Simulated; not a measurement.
**6 guesses for La2SnO and where they end**

The calculation used an electronic-structure code, DFT PBE, scalar-relativistic, plane waves, PAW. All cells share a 420 eV cutoff and Γ-centred k meshes spaced at most about 0.3 Å⁻¹ (about 0.25 or finer for metals, 2π included). No spin polarisation in the final relaxations.

Each guess was relaxed in cell and atoms at zero pressure, within the symmetry of its start. These are static total energies at zero pressure. Coordination counts La or Sn atoms around O (for each partner element, those within 1.25 times its shortest distance or 1.15 times the sum of covalent radii, where it is the nearest in units of that sum or under 1.3; a plus sign parts groups by distance over the sum of covalent radii).

```
guess    made from  start group  V start (Å³/atom)  end group  V end (Å³/atom)  coordination at the end  gap on mesh (eV)  E over the lowest end (meV/atom)
    1  SrTiN2 type       P4/nmm               22.1          ?                ?                        ?                 ?                                 ?
    2  LiBiS2 type       P4/mmm               24.2     P4/mmm             28.1                      O 6                 0                               428
    3  random cell       P6/mmm               27.5     P6/mmm             34.0                      O 2                 0                               741
    4  Ti2InN type     P6_3/mmc               22.1   P6_3/mmc             24.9                      O 6                 0                                 0
    5  random cell       P6/mmm               29.8     P6/mmm             25.0                      O 8                 0                              1116
    6  LaHBr2 type     P6_3/mmc               25.1   P6_3/mmc             27.8                      O 9                 0                              1050
```

Guess 1 as it starts:

```cif
data_structure
_symmetry_space_group_name_H-M 'P 1'
_symmetry_Int_Tables_number 1
_cell_length_a 4.4697
_cell_length_b 4.4697
_cell_length_c 8.8648
_cell_angle_alpha 90.000
_cell_angle_beta 90.000
_cell_angle_gamma 90.000
_cell_volume 177.10
loop_
_atom_site_label
_atom_site_type_symbol
_atom_site_fract_x
_atom_site_fract_y
_atom_site_fract_z
_atom_site_occupancy
La1 La 0.00000 0.50000 0.82420 1
La2 La 0.50000 0.00000 0.17580 1
La3 La 0.00000 0.00000 0.50000 1
La4 La 0.50000 0.50000 0.50000 1
Sn1 Sn 0.50000 0.00000 0.41339 1
Sn2 Sn 0.00000 0.50000 0.58661 1
O1 O 0.00000 0.50000 0.16175 1
O2 O 0.50000 0.00000 0.83825 1
```

Problem. Predict the end of this guess and its energy over the lowest end.

Solution. It ends in space group P4/nmm (No. 129), with a = 3.977 Å, c = 14.873 Å, 29.4 Å³/atom and no gap. It lies 0.63 eV/atom over the lowest end, above guess 2 and below guess 3. Counting La or Sn atoms around O, this end has O 1+4 and the lowest (guess 4) has O 6.

```cif
data_structure
_symmetry_space_group_name_H-M 'P 1'
_symmetry_Int_Tables_number 1
_cell_length_a 3.9772
_cell_length_b 3.9772
_cell_length_c 14.8734
_cell_angle_alpha 90.000
_cell_angle_beta 90.000
_cell_angle_gamma 90.000
_cell_volume 235.27
loop_
_atom_site_label
_atom_site_type_symbol
_atom_site_fract_x
_atom_site_fract_y
_atom_site_fract_z
_atom_site_occupancy
La1 La 0.00000 0.50000 0.91168 1
La2 La 0.50000 0.00000 0.08832 1
La3 La 0.00000 0.00000 0.50000 1
La4 La 0.50000 0.50000 0.50000 1
Sn1 Sn 0.50000 0.00000 0.31225 1
Sn2 Sn 0.00000 0.50000 0.68775 1
O1 O 0.00000 0.50000 0.06111 1
O2 O 0.50000 0.00000 0.93889 1
```

The zero of energy is the elements' standard structures at the same level (O₂ as a molecule); no fitted shifts are applied. The references include grey tin.

Problem. Is the lowest end bound against the elements?

Solution. Yes: its formation energy is −1.65 eV/atom. Whether it is stable depends on the other phases of the system, which aren't compared here.

A magnetic state wasn't ruled out in cells without spin, among them P6_3/mmc at 27.8 Å³/atom. Cells relaxed within their symmetry can be saddle points. A lower structure may well exist outside this small set. Some types were kept out of the candidates beforehand, so the set may lack a known form.

Time and hardware: 6 of the runs behind this (PBE cell relaxation; inputs of 4 to 8 atoms) took 70 s to 8.7 min of wall time each (median 2.5 min), on one thread of Arm Neoverse V1. Launch command: `dft run input.yaml --threads 1 --pin off --max-ram 2560MiB --backend cpu --events-out ev --progress --plain --runs-dir out`. The hosts were shared with other jobs. The program was a development build.
